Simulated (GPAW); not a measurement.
Crystal: PtCl2.

```xyz
3
Lattice="0.0000 3.1278 3.1278 3.1278 0.0000 3.1278 3.1278 3.1278 0.0000" Properties=species:S:1:pos:R:3 pbc="T T T"
Pt    0.0000    0.0000    0.0000
Cl    1.5639    1.5639    1.5639
Cl    4.6917    4.6917    4.6917
```

The cell comes from a database or a generator and needn't be the stable form of this composition.

Alike in all runs: program GPAW 26.7.0; functional PBEsol; potentials or basis PAW data sets generated in the run's folder for this functional; cutoff 600 eV; basis pw; k mesh 5 × 5 × 5; occupations gaussian, width 0.05 eV; hubbard terms Pt d U = 8 eV.

The same cell was started in several ways:

```csv
start,free energy over the lowest (meV/atom),net moment (μB),site or absolute moments (μB),gap
"collinear spin, zero start",382.4,0.00,-,none (metal or under the smearing width)
"collinear spin, ferromagnetic start of up to 1 μB; fixed moment 1",228.6,1.00,Pt +0.94; Cl +0.04,-
"collinear spin, ferromagnetic start of up to 0.5 μB",0.0,2.00,Pt +1.37; Cl +0.19,none (metal or under the smearing width)
```

The spin-polarised runs without a constraint all converged, yet they end up to 382 meV/atom apart: a converged run can sit in a state that isn't the lowest. Runs with fixed or held moments lie higher by the price of the constraint. A still lower state may exist.

Caveats: the total moment is fixed, so each spin has its own Fermi level (some runs).

Timing: 3 timed runs behind this (PBEsol+U single point; inputs of 3 atoms) needed 23 to 38 s of wall time each, on one thread of Arm Neoverse V2. The hosts were shared, so the times are rough.
